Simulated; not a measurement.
## Two states of FeN

```
CELL_PARAMETERS angstrom
2.12024 2.12024 0.00000
-2.12024 2.12024 0.00000
0.00000 0.00000 4.24048
ATOMIC_POSITIONS crystal
Fe 0.00000 0.00000 0.00000
Fe 0.50000 0.50000 0.50000
N 0.00000 0.00000 0.50000
N 0.50000 0.50000 0.00000
```

Single point with LDA, with U_eff = 2.49 eV on Fe d (all-electron-ortho-atomic projectors). Cutoff 420 eV, PAW datasets, 8×8×5 Γ-centred k mesh, fermi-dirac filling (width 0.1 eV).

State A: Fe1 up, Fe2 up (collinear spin). State B: Fe1 up, Fe2 down (collinear spin).

Problem. Which state is lower, and how do they differ?

Solution. State B is lower by 8.2 meV an atom at zero smearing; in free energy at this smearing B lies -7.2 meV an atom from A. So small a gap isn't resolved on this mesh where a state is a metal.

```tsv
state	free energy (meV/atom)	largest moment in a small sphere (μB)	net moment (μB/cell)	gap on mesh (eV)	pressure (GPa)	largest force (eV/Å)
A	7.2	3.27	7.44	metal	-20.1	0.00
B	0.0	3.11	0.00	metal	-21.0	0.00
```

Origin: a known structure type with other elements, at an estimated volume, so it need not be a known compound. Caveats: another magnetic order, which this cell may not hold, can open a gap; atoms or cell far from equilibrium.

Of two timed runs behind this (inputs of 4 atoms), the shorter took 32 s of wall time and the longer 2.8 min, on one thread (processor not recorded). The program was a development build.
